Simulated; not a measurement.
**A plane-wave run on LaCo₅**

The input, for the program (plane waves, PAW):

```yaml
crystal:
  lattice:
    - [5.044854, 0.0, 0.0]
    - [-2.522427, 4.368976, 0.0]
    - [0.0, 0.0, 4.133686]
  atoms:
    - { symbol: Co, position: [0.3333, 0.6667, 0.0] }
    - { symbol: Co, position: [0.6666, 0.3333, 0.0] }
    - { symbol: La, position: [0.0, 0.0, 0.0] }
    - { symbol: Co, position: [0.5, 0.0, 0.5] }
    - { symbol: Co, position: [0.5, 0.5, 0.5] }
    - { symbol: Co, position: [0.0, 0.5, 0.5] }
  symmetry: { tolerance: 0.0003 }
kpoints:
  mp_grid: { grid: [3, 3, 3], shift: [0, 0, 0] }
magnetization:
  spin_polarized: false
scf:
  occupations: { method: fermi_dirac }
hamiltonian:
  pseudopotentials: { kind: paw }
  xc: hse06
basis:
  ecutwfc: 420
  fft_grid_basis: typed
output:
  forces: true
  stress: true
  eigenvalues: true
  bader: true
  populations: true
  elf: true
  write_potential: true
  volumetric_format: npy
  dos:
    e_range: [-12, 8]
    de: 0.05
    projected: { site_lists: { Co: [Co], La: [La] } }
```

Launched with:

```sh
dft run input.yaml --threads 2 --pin off --max-ram 5120MiB --backend cpu --events-out ev --progress --plain --runs-dir out
```

Output (shortened):

```
Warning: the atoms were moved onto the symmetric positions of the space group found under crystal.symmetry.tolerance 3.0e-4 (fractional; no operation is sought that the atoms, as they stand in a round, miss by more than twice it, and no atom is moved by as much as it), and the run uses the moved positions.
Warning: output.stress: scf.convergence.dr2_threshold = 1e-7 eV (the SCF's general default) is looser than the 6e-10 eV advised for a printed stress (1e-10 eV for each atom of the cell: 6).
Warning: output.stress: scf.exx.energy_threshold = 1e-6 eV is looser than the 6e-8 eV advised for a stress under a hybrid functional (1e-8 eV for each atom of the cell: 6). Every SCF of the exchange loop can meet its threshold on dr2 while the loop round them stops early: no threshold on dr2 bounds what that leaves in the stress. Set scf.exx.energy_threshold to 6e-8 eV or tighter.
La: projections on atomic orbitals take those of the free atom [Kr 4d10] 4f0 5s2 5p6 5d1 6s2, of charge +0.00 (hamiltonian.pseudopotentials.projection_atoms); the dataset's partial waves leave at most 1.9e-5 of an orbital's norm unspanned inside its sphere
Pseudopotentials: kind: paw
Pseudopotential: Co, paw, valence charge 17, recommended cutoff 420 eV (normal), Co.paw
Pseudopotential: La, paw, valence charge 11, recommended cutoff 420 eV (normal), La.paw
Functional definition: HSE06
  exchange = pbe_x - a*pbe_x_sr(omega) + a*exact_x_sr(omega)
  correlation = pbe_c
Crystal: 6 atoms, lattice volume = 91.110 Å³
Basis set: ecut = 420 eV, 1795 PW (Γ), exchange–correlation on 72×72×60 points (8 copies of the dense FFT grid, shifted against one another)
Bands: 58, of which v1, the nominal top of the filled ones, is band 48 counted from 1 (47 counted from 0)
Symmetry: 24 space group operations
Space group: P6/mmm (ITA 191), of the structure as read, at distance tolerance 1.3e-3 Å
k-points: 6 of 27
Initial density: superposition of atomic densities (neutral atoms: chi_scale 0, normalization atom), corrected by the library's trained network
Free energy (F): -31869.3023 eV
Frozen-core exchange: fock
Harris-Foulkes:  -31869.3023 eV  (|F-HF|=3.19e-9)
Internal energy: -31869.1017 eV  (E = F + TS)
E sigma→0 (E₀):  -31869.2020 eV
Entropy (-TS):   -0.2006 eV (-33.431 meV/atom)
Fermi energy:    14.5480 eV
--- Per-component energies (eV) ---
  E_band       = -1714.5852
  E_kinetic    = 2470.7634
  E_local      = -18169.4317  (includes V_loc(G=0)·N_el)
  E_nonlocal   = 2396.8938
  E_hartree    = 7796.6207
  E_xc         = -741.5974
  E_vxc        = -923.5223  (∫ρ·V_xc dr)
  E_exx        = -436.6904  (= α·E_x^exact, valence–valence)
  E_paw        = -12763.4961  (= ΣΔE_a)
  E_vpaw       = -2209.1433  (= ΣTr[D̂ρ^β])
  E_aug_tail   = 0.0004  (compensation charges beyond the density's cutoff)
  E_ewald      = -12420.9426
  E_core_change = -1.2216  (= ΣΔE_core)
  E_smearing   = -0.2006  (= −TS)
--- Stress (GPa, compression-positive) ---
      -12.8850       0.0000       0.0000
        0.0000     -12.8850       0.0000
        0.0000       0.0000     -19.9382
  P = ⅓ Tr σ = -15.2360 GPa (-152.360 kbar)
--- Bader charges: 6 sites ---
  site symbol  charge [e]  shift [e]
     0     Co     -0.2781     0.0001
     1     Co     -0.2781     0.0001
     2     La      1.5245     0.0000
     3     Co     -0.3228     0.0001
     4     Co     -0.3228     0.0001
     5     Co     -0.3228     0.0001
```

Total energies depend on the potentials used, so only differences within one code and one set of settings carry meaning.

Origin: a known structure type with other elements, at an estimated volume, so it need not be a known compound. Caveats: the exchange threshold is loose for a stress; the SCF threshold is loose for a stress; no spin polarisation, so a magnetic state may lie lower; hybrid functional on a coarse k mesh; atoms or cell far from equilibrium.

Time and hardware: the run behind this (6 atoms in its input) needed 34 s on 2 threads (processor not recorded). The program was a development build.
